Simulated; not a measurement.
# Two states of MnSbMoS₂

```yaml
crystal:
  lattice:
    - [8.54522, 0.00000, 0.00000]
    - [0.08314, 9.30930, 0.00000]
    - [0.00000, 0.00000, 18.18088]
  atoms:
    - { symbol: Mn, position: [0.84579, 0.50129, 0.50220] }
    - { symbol: Sb, position: [0.47577, 0.81844, 0.48272] }
    - { symbol: Sb, position: [0.22324, 0.19008, 0.51467] }
    - { symbol: S, position: [0.75833, 0.76326, 0.46752] }
    - { symbol: S, position: [0.92778, 0.24907, 0.53248] }
    - { symbol: Mo, position: [0.53920, 0.42820, 0.51404] }
    - { symbol: Mo, position: [0.14267, 0.58529, 0.48917] }
    - { symbol: S, position: [0.51985, 0.05835, 0.50964] }
    - { symbol: S, position: [0.14206, 0.95742, 0.48906] }
    - { symbol: Mn, position: [0.84698, 0.00615, 0.49811] }
```

The numbers come from plane-wave PAW DFT: r2SCAN, dipole correction along c with an applied field of -0.135 V/Å, 500 eV, 2×2×1 Γ-centred k points, methfessel-paxton occupations (width 0.1302 eV). Nothing was relaxed.

State A: Mn1 up, Mo6 down, Mo7 down, Mn10 up (collinear spin). State B: Mn1 up, Mo6 down, Mo7 up, Mn10 down (collinear spin).

Problem. Which state is lower, and how do they differ?

Solution. State A is lower by 55.8 meV an atom at zero smearing.

| state | free energy (meV/atom) | largest moment in a small sphere (μB) | net moment (μB/cell) | gap on mesh (eV) | pressure (GPa) | largest force (eV/Å) |
| --- | --- | --- | --- | --- | --- | --- |
| A | 0.0 | 4.30 | 1.95 | 0.14 | -0.5 | 1.33 |
| B | 56.1 | 4.31 | 0.03 | 0.33 | -0.4 | 2.14 |

Origin: a slab in vacuum, so it need not be a known compound. Caveats: the exchange-correlation potential is rough where the density is thin; semilocal functionals often miss the gap of such magnets; the k mesh is coarse if the cell is a metal; the gap is not wide against the smearing; stress is the mean over slab and vacuum; no spin-orbit coupling, which can shift this gap by tenths of an eV; atoms or cell far from equilibrium.

Cost: of two timed runs behind this (inputs of 10 atoms), the shorter needed 75 s of wall time and the longer 77 s, on 4 threads (processor not recorded). The program was a development build.
